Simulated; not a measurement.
The elements of this relaxed trial crystal are hidden behind letters.

```
lattice vectors (Å)
   3.5866    0.0000    0.0000
  -1.7933    3.1061    0.0000
   0.0000    0.0000   12.1832
fractional positions
X 0.0000 0.0000 0.7480
X 0.3333 0.6667 0.9776
X 0.3333 0.6667 0.5200
Z 0.0000 0.0000 0.2394
Q 0.0000 0.0000 0.0334
Q 0.0000 0.0000 0.5755
Q 0.3333 0.6667 0.3492
Q 0.3333 0.6667 0.8049
```

The calculation used an electronic-structure code, DFT PBE, scalar-relativistic, plane waves, PAW. Plane waves to 420 eV, a 12×12×4 mesh through Γ for the 8-atom cell and 0.02 eV Gaussian smearing; no spin polarisation.

* Space group: P3m1 (No. 156)
* Conventional cell: a = 3.587 Å, c = 12.183 Å
* Volume per atom: 16.97 Å³
* Density: 3.28 g/cm³
* Energy over the elements: −0.847 eV/atom
* Gap on the 12×12×4 mesh of the 8-atom cell: 1.92 eV

Energies are uncorrected and count from the elements' standard states at the same level.

Question: X is an s-block element of period 2, Z is a d-block element of period 5 and Q is a p-block element of period 3. Which elements are they?

Answer: X = Be, Z = Cd, Q = S, so the formula is Be3CdS4. Density times volume gives a mean mass of 3.28 × 16.97/1.6605 = 33.5 u per atom, and this set has 33.5 u. Among the elements that the hints allow, noble gases aside, only these give it. Be on its first site is surrounded by 4 S at 2.10–2.18 Å; around Cd lie 4 S at 2.47–2.51 Å; around S on its first site lie 3 Be at 2.18 Å and 1 Cd at 2.51 Å; 5 more sites not described.

Kohn–Sham gaps at this level usually fall short of measured ones. Symmetry constrained the relaxation, so the result can be a saddle point. Another cell of the same search, in Pmn2_1, lies 67 meV/atom lower, so this cell isn't the stable form at this level.

Run times: 3 of the runs behind this (PBE cell relaxation; inputs of 8 to 16 atoms) took 17 s to 4 min of wall time each, on one thread of AMD EPYC 7R43 (Zen 3). Launch command: `dft run input.yaml --threads 1 --pin off --max-ram 2560MiB --backend cpu --events-out ev --progress --plain --runs-dir out`. The hosts were shared, so the times are rough. The program was a development build.
